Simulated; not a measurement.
³⁷Cl NMR of the central transition in PaCl5

Cell: a COD entry whose atoms were relaxed with PBE, the cell held.

Space group C2/c (No. 15); a = 7.9700, b = 11.3500, c = 8.3600 Å, β = 105.40°.

```
site  Wyckoff  site symmetry       x       y       z
  Pa       4e              2  0.5000  0.5731  0.2500
 Cl3       4e              2  0.5000  0.7936  0.2500
 Cl5       8f              1  0.3229  0.0664  0.3369
 Cl9       8f              1  0.4920  0.6311  0.5637
```

One atom of each set is listed; the run and its k-mesh use a cell of 12 atoms with edges of 6.93, 6.93, 8.36 Å.

The numbers come from a DFT calculation (r2SCAN, plane waves and PAW, scalar-relativistic, 500 eV cutoff, Γ-centred 5×5×4 k-points, Fermi–Dirac smearing 0.02 eV).

³⁷Cl has I = 3/2 and Q = -63.93 mb (Pyykkö 2018); at 35.2 T its Larmor frequency is ν₀ = 122.4 MHz. Only the quadrupole interaction is simulated: positions count from each site's isotropic chemical shift, and shift anisotropy, dipolar and J coupling are left out.

**Question.** What does the ³⁷Cl spectrum (static powder) show for each site?

**Answer.** 

| site | first shell | C_Q (MHz) | η | P_Q (MHz) | δ_QIS (ppm) | breadth (kHz) |
| --- | --- | --- | --- | --- | --- | --- |
| Cl3 | 1 Pa at 2.50 Å | -5.20 | 0.18 | 5.22 | -45.5 | 33.2 |
| Cl5 | 1 Pa at 2.48 Å | -4.94 | 0.43 | 5.08 | -43.1 | 35.8 |
| Cl9 | 2 Pa at 2.72–2.78 Å, angle 110° | -8.98 | 0.56 | 9.44 | -149 | 129 |

δ_QIS = −(ν_Q²/30ν₀²)[I(I+1) − 3/4](1 + η²/3) × 10⁶ ppm with ν_Q = 3|C_Q|/[2I(2I−1)]; it falls as 1/B₀² in ppm, and the breadth as 1/B₀ in kHz.

At Cl3 and Cl5 V_zz points along its bond to Pa (within 4°) in each case. At Cl9 V_zz runs parallel to the line that joins its two neighbours (within 2°).

Without spin–orbit coupling the gradients at and beside Pa can be off by some per cent, at some sites by more.

The run took 5.3 min of wall time (5.3 min of CPU time) and 1.6 GiB at its peak, on 1 thread of Arm Neoverse V2 (aarch64; 60 cores open to the job, memory cap 3.0 GiB, no GPU), a shared host with a load of 0.8 a core.
